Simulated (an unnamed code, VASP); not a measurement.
**Cr in VASP and in the unnamed code**

Contents of INCAR:

```
  PREC = Accurate
  ENCUT = 520
  EDIFF = 1E-7
  ISMEAR = -1
  SIGMA = 0.1
  LREAL = F
  LASPH = T
  NELM = 60
  ALGO = Normal
  ISIF = 2
  LWAVE = F
  LCHARG = T
  GGA = CA
  LELF = T
  LVHAR = T
  NBANDS = 12
```

KPOINTS

```
regular mesh
0
Gamma
  26 26 26
```

POSCAR

```
Cr
1.0
   -1.4304788467      1.4304788467      1.4304788467
    1.4304788467     -1.4304788467      1.4304788467
    1.4304788467      1.4304788467     -1.4304788467
Cr
1
Direct
    0.0000000000      0.0000000000      0.0000000000
```

Input for the unnamed code:

```yaml
crystal:
  lattice:
    - [-1.4304788467, 1.4304788467, 1.4304788467]
    - [1.4304788467, -1.4304788467, 1.4304788467]
    - [1.4304788467, 1.4304788467, -1.4304788467]
  atoms:
    - { symbol: Cr, position: [0.0, 0.0, 0.0] }
hamiltonian:
  xc: lda
  pseudopotentials:
    kind: paw
    paw:
      Cr: "pseudopotentials/Cr.paw"
basis:
  ecutwfc: 420
  fft_grid_basis: typed
kpoints:
  mp_grid: { grid: [26, 26, 26], shift: [0, 0, 0] }
magnetization:
  spin_polarized: false
scf:
  occupations: { method: fermi_dirac, width: 0.1 }
output:
  stress: true
```

Alike in both runs: task single point; functional LDA; k mesh 26 × 26 × 26; occupations fermi-dirac, width 0.1 eV; no spin polarisation.

|  | VASP | unnamed code |
| --- | --- | --- |
| version | VASP 6.6.1 | unnamed code |
| potentials or method | VASP PAW LDA potentials, release 64 (Cr_pv) | plane waves (420 eV) with PAW, scalar-relativistic |
| plane-wave cutoff (eV) | 520 | 420 |
| valence electrons in the cell | 12 | 14 |

|  | VASP | unnamed code | unnamed code less VASP |
| --- | --- | --- | --- |
| pressure (GPa) | -19.6 | -19.6 | +0.02 |

The two sets of potentials don't hold the same shells in valence. The unnamed code warned: «pseudo_functional_mismatch».

Caveats: so large a pressure means that the cell lies far from this level's equilibrium, or that cutoff or potentials fall short (VASP); the run has no spin polarisation. Spin polarisation is off, so any magnetic state and its effect on volume and gap are missing.
